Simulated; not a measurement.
# F started on a N site in zincblende BN, 64 atoms, charge +2

All numbers come from an electronic-structure code (PAW, plane waves, no spin–orbit coupling) at the single k point (¼, ¼, ¼) without its symmetry partners. The atoms were relaxed with PBEsol in a fixed cell; other functionals are single points on those atoms unless said otherwise. The valence top and gap of the host come from its small cell on a dense mesh, with the band extrema sought between the mesh points, lined up by the mean potential, PBEsol gap 4.30 eV, HSE06 gap 5.80 eV, r²SCAN gap 5.01 eV. The charge correction uses an assumed dielectric constant of 7.1.

Cell: a = 7.212 Å, b = 7.212 Å, c = 7.212 Å, α = 90.00°, β = 90.00°, γ = 90.00°.

Nearest atoms after relaxation, from the placed atom (for vacancies from the middle of the vacant sites): B at 1.80 Å, B at 1.80 Å, B at 1.80 Å, B at 1.81 Å, N at 2.54 Å, N at 2.54 Å, N at 2.54 Å, N at 2.54 Å.

Chemical potentials μ are those of reference phases of the elements at zero temperature by the same functional (the usual solids, diamond for C, grey Sn, and the molecules H2, N2, O2, F2, Cl2, Br2 and S8).

| functional | E(defect) − E(host) − Σ nμ + q·E_VBM (eV) | monopole (eV) | alignment (eV) | formation energy at E_F = VBM (eV) | moment (μB) | wall time, shared host |
| --- | --- | --- | --- | --- | --- | --- |
| PBEsol | -1.45 | 1.60 | -0.28 | -0.13 | 0 (no spin) | 5.8 s on NVIDIA H100 (relaxation) |

(1) Estimate the formation energy and moment that HSE06 gives on these atoms.

(2) How does the monopole term follow by hand for this cubic cell?

HSE06 one-electron levels near the gap (the ten most localised at most), from the host's valence top, not corrected for the charge's images:

```tsv
level (eV)	spin	filling	atoms sharing it	element of the atom with most weight
5.37	both	0.00	19.5	spread
```

r²SCAN one-electron levels near the gap (the ten most localised at most), from the host's valence top, not corrected for the charge's images:

| level (eV) | spin | filling | atoms sharing it | element of the atom with most weight |
| --- | --- | --- | --- | --- |
| 4.54 | both | 0.00 | 19.2 | B |

All elements are taken at their own reference at once; growth conditions shift these energies, within the limits that competing phases set.

One k point and a cell of this size can leave errors of several tenths of an eV in such numbers.

Results:

(1) -1.87 eV at E_F = VBM (-3.20 eV before the monopole term 1.60 eV and the alignment -0.27 eV), moment 0 (no spin). r²SCAN gives -0.83 eV.

(2) q²·α·e²/(4πε₀)/(2εL) with the Madelung constant α = 2.837 and e²/4πε₀ = 14.40 eV·Å: 4 × 2.837 × 14.40 / (2 × 7.1 × 7.212) = 1.60 eV.
